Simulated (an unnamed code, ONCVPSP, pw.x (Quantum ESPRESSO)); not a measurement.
## Equation-of-state test of one ONCV potential (Cu)

ONCVPSP 4.0.1.1 (patched build) input, shortened (lines: element, Z, core and valence counts, functional; n l f; lmax; l rc ep ncon nbas qcut; lloc lpopt rc5 dvloc0; l nproj debl; icmod fcfact rcfact), PBEsol, scalar-relativistic:

```
  Cu 29.00    5    2  -116133      upf
    1    0    2.00
    2    0    2.00
    2    1    6.00
    3    0    2.00
    3    1    6.00
    3    2    9.00
    4    0    2.00
    2
    0    2.30    0.00    4    7    3.60
    1    2.25    0.04    4    8    3.40
    2    1.30    0.00    4    9   11.60
    4    5    0.95    0.00
    0    2    4.00
    1    2    2.60
    2    2    3.20
    3    3.75    1.70
```

In the p channel the program set the typed energies aside and used 0.050, 2.650 Ha.

Crystal test: fcc Cu in pw.x 7.5, no spin, 16³ k-points, Fermi–Dirac smearing 0.01 Ry, cutoffs 145/580 Ry. The reference is all-electron LAPW (unnamed code) with the same functional, mesh and smearing; V0 and B0 come from Birch–Murnaghan fits to the pressures at five volumes. Errors are pseudo minus all-electron; Δ is the rms difference of the E(V) curves that follow from these fits, minima aligned, over ±6 % about the mean V0. Mesh and smearing are coarse, so the numbers serve the comparison and aren't converged zero-temperature values; the lattice is a test structure that the element need not adopt.

All-electron: a0 = 3.564 Å (V0 = 11.32 Å³/atom), B0 = 167.7 GPa.

**Question.** How far does the potential miss the all-electron equation of state?

**Answer.** mean pressure error (GPa): -20.10. The pressure does not cross zero within the volumes sampled, so no fit is given. This is a poor potential for the solid. Note: ghosts flagged at negative energy: s at -16.0 eV; GHOST(+) flagged for p at 91.6 eV. A true bound ghost makes a file unfit for plane-wave use. Atomic configuration tests: 1 of 4 tests not solved or not reliable.

```
V (Å³/atom)  P all-electron (GPa)  P pseudo (GPa)
     10.789                  9.10          -13.06
     11.073                  3.92          -17.10
     11.357                 -0.53          -20.54
     11.641                 -4.36          -23.46
     11.925                 -7.66          -25.89
```

**Question.** At the middle volume, how do free energy and pressure move when the wave cutoff is lowered (ecutrho kept at four times it)?

**Answer.**

```tsv
cutoff (Ry)	shift of F (meV/atom)	shift of P (GPa)
65	+31087.5	-1292.25
87	+4830.5	-417.61
116	+80.4	-16.45
```

The run at the middle volume (145 k-points, 22 iterations) took about 4 min on one core of a shared host (Neoverse-N1, 64 threads, 124 GiB, load 46).
